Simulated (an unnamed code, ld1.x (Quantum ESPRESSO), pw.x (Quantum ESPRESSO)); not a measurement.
## Mg: does the TM potential hold in the solid?

```
Element                 : Mg (Z = 12)
Generator               : ld1.x (Quantum ESPRESSO) 7.5
Type                    : norm-conserving Troullier–Martins (Kleinman–Bylander form)
Functional              : PBE
Relativity              : scalar-relativistic
Frozen core             : [Ne]
Valence charge          : 2
Reference configuration : 3s2 3p0
Partial waves           : 3p (bound, empty): rc 3.25 bohr; 3d channel at 0.25 Ry: rc 2.80 bohr; 3s (bound): rc 2.75 bohr
Local potential         : the s channel
Core correction         : a·sin(br)/r model core, default radius (core density twice the valence density)
```

Crystal test: sc Mg in pw.x 7.5, no spin, 11³ k-points, Fermi–Dirac smearing 0.01 Ry, cutoffs 50/200 Ry. The reference is all-electron LAPW (unnamed code) with the same functional, mesh and smearing; V0 and B0 come from Birch–Murnaghan fits to the pressures at five volumes. Errors are pseudo minus all-electron; Δ is the rms difference of the E(V) curves that follow from these fits, minima aligned, over ±6 % about the mean V0. Mesh and smearing are coarse, so the numbers serve the comparison and aren't converged zero-temperature values; the lattice is a test structure that the element need not adopt.

```
V (Å³/atom)  P all-electron (GPa)  P pseudo (GPa)
     26.402                  1.08            0.52
     27.097                  0.42           -0.10
     27.792                 -0.17           -0.65
     28.487                 -0.69           -1.13
     29.182                 -1.14           -1.57
```

All-electron: a0 = 3.021 Å (V0 = 27.58 Å³/atom), B0 = 22.7 GPa.

Pseudopotential: mean pressure error (GPa): -0.49; a0 (Å): 2.999; a0 error (%): -0.73; B0 error (%): +2.1; Δ (meV/atom): 3.0. The largest radius (3.25 bohr) exceeds half the bond length (2.86 bohr), so the spheres overlap, which is one possible source of error among others. This is a poor potential for the solid.

Question: At the middle volume, how do free energy and pressure move when the wave cutoff is lowered (ecutrho kept at four times it)?

Answer:

```csv
cutoff (Ry),shift of F (meV/atom),shift of P (GPa)
22,+1.9,+0.01
30,+0.9,-0.00
40,+0.1,-0.00
```

Input at the middle volume:

```
&control
  calculation='scf', prefix='x', pseudo_dir='./', outdir='./tmp', tstress=.true., disk_io='none'
/
&system
  ibrav=0, nat=1, ntyp=1, ecutwfc=50, ecutrho=200, nbnd=8,
  occupations='smearing', smearing='fd', degauss=0.01
/
&electrons
  conv_thr=1e-09, mixing_beta=0.4, electron_maxstep=70
/
ATOMIC_SPECIES
Mg 1.0 Mg.UPF
CELL_PARAMETERS angstrom
  3.02905110 0.00000000 0.00000000
  0.00000000 3.02905110 0.00000000
  0.00000000 0.00000000 3.02905110
ATOMIC_POSITIONS crystal
Mg 0.0000 0.0000 0.0000
K_POINTS automatic
11 11 11 0 0 0
```

```bash
pw.x < Mg.scf.in > Mg.scf.out
```

Lines of the output:

```
Message from routine setup:
     using ibrav=0 with symmetry is DISCOURAGED, use correct ibrav instead
     lattice parameter (alat)  =       5.7241  a.u.
     unit-cell volume          =     187.5497 (a.u.)^3
     number of electrons       =         2.00
     number of Kohn-Sham states=            8
     kinetic-energy cutoff     =      50.0000  Ry
     charge density cutoff     =     200.0000  Ry
     scf convergence threshold =      1.0E-09
     Exchange-correlation= PBE
     number of k points=    56  Fermi-Dirac smearing, width (Ry)=  0.0100
     iteration #  1     ecut=    50.00 Ry     beta= 0.40
     total energy              =      -2.62446977 Ry
     estimated scf accuracy    <       0.00439774 Ry
     iteration #  2     ecut=    50.00 Ry     beta= 0.40
     total energy              =      -2.62397258 Ry
     estimated scf accuracy    <       0.00139739 Ry
     iteration #  3     ecut=    50.00 Ry     beta= 0.40
     total energy              =      -2.62402719 Ry
     estimated scf accuracy    <       0.00000205 Ry
     iteration #  4     ecut=    50.00 Ry     beta= 0.40
     total energy              =      -2.62402762 Ry
     estimated scf accuracy    <       0.00000067 Ry
     iteration #  5     ecut=    50.00 Ry     beta= 0.40
     total energy              =      -2.62402765 Ry
     estimated scf accuracy    <          6.8E-09 Ry
     iteration #  6     ecut=    50.00 Ry     beta= 0.40
     the Fermi energy is     2.4161 ev
!    total energy              =      -2.62402765 Ry
     estimated scf accuracy    <          9.2E-11 Ry
     smearing contrib. (-TS)   =      -0.00189542 Ry
     The total energy is F=E-TS. E is the sum of the following terms:
     one-electron contribution =       1.10041726 Ry
     hartree contribution      =       0.00511043 Ry
     xc contribution           =      -1.74494899 Ry
     ewald contribution        =      -1.98271093 Ry
     convergence has been achieved in   6 iterations
          total   stress  (Ry/bohr**3)                   (kbar)     P=       -6.49
     Message from routine punch:
     Nothing written, as per user request (disk_io='none')
```

The run at the middle volume (56 k-points, 6 iterations) took about 2.6 s on one core of a shared host (Intel(R) Xeon(R) 6975P-C, 192 threads, 1512 GiB, load 65).
